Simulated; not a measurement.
Runs of the program on ZnP. The structure is cubic, space group Pm-3m (No. 221). The conventional cell has a = 3.419 Å, b = 3.419 Å, c = 3.419 Å, α = 90.00°, β = 90.00°, γ = 90.00°. Around Zn (site symmetry m-3m) lie 8 P at 2.96 Å. P (site symmetry m-3m) has 8 Zn at 2.96 Å as nearest neighbours. The cell was built by a generator and needn't be a form met in nature.

| level | cutoff (eV) | gap on the mesh (eV) | pressure (GPa) |
| --- | --- | --- | --- |
| revPBE | 420 | none | -10.6 |
| RPBE | 420 | none | -10.1 |
| PBEsol | 420 | none | -14.8 |
| BLYP | 420 | none | (b) |
| r2SCAN | 500 | none | (a) |

Alike in all rows: task band structure; potentials or basis built-in PAW; no spin polarisation; cell as given; k mesh 8 × 8 × 8; smearing fermi-dirac 0.05 eV.

Fill in the values left out.

(a) -13.4; (b) -6.6.

Caveats: the PAW data sets come from PBE, with cores solved anew for the run's functional, which leaves a small shift of forces and pressure.

A gap of «none» marks a metal or a gap under the smearing width.

Runs at the PBE level aren't shown here.

Wall time of the runs with 2 atoms in the input: PBEsol band structure, 1.3 s; BLYP band structure, 1.4 s; RPBE band structure, 1.4 s; revPBE band structure, 1.6 s; r2SCAN band structure, 3.4 s. They ran on 2 threads of Arm Neoverse V2. This isn't a like-for-like benchmark. The hosts were shared, and the program was a development build.
